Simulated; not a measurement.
Relaxed sheet of InSe (a trial structure of the M2X2 type):

```xyz
4
Lattice="4.0270 0.0000 0.0000 -2.0135 3.4875 0.0000 0.0000 0.0000 34.0000" Properties=species:S:1:pos:R:3 pbc="T T F"
In    0.0000    0.0000   18.3976
In    0.0000    0.0000   15.6024
Se    0.0000    2.3250   19.6932
Se    0.0000    2.3250   14.3068
```

These are results of DFT PBE+D3(BJ), scalar-relativistic, plane waves, PAW, not measurements. Cutoff 420 eV; k points 12×12×1 on the computed 4-atom cell (Γ-centred); Gaussian smearing, width 0.02 eV; no spin polarisation. The sheet is isolated along c (Coulomb cut-off).

Atoms relax at each strain; stress is positive in compression. Unstrained: gap 1.63 eV, thickness 5.386 Å.

Q: How does it respond to biaxial strain of -4, -2, +2, +4, +7 %?

A:
```tsv
strain (%)	ΔE (meV/cell)	σxx (N/m)	σyy (N/m)	gap	thickness (Å)
-4	102.3	3.20	3.20	2.05 eV	5.550
-2	24.3	1.45	1.45	1.97 eV	5.468
+2	22.8	-1.22	-1.22	1.28 eV	5.295
+4	86.4	-2.25	-2.25	0.97 eV	5.216
+7	246.6	-3.46	-3.46	0.55 eV	5.087
```

Gaps are read on the k points sampled, so a band crossing between them can be missed.

Time and hardware: 6 of the runs behind this (inputs of 4 atoms) took 35 s to 2.4 min of wall time each (median 1.9 min), on 2 threads of Intel Xeon Platinum 8259CL (Skylake/Cascade Lake) or Intel Xeon Platinum 8488C (Sapphire Rapids). The hosts were shared with other jobs. The program was a development build.
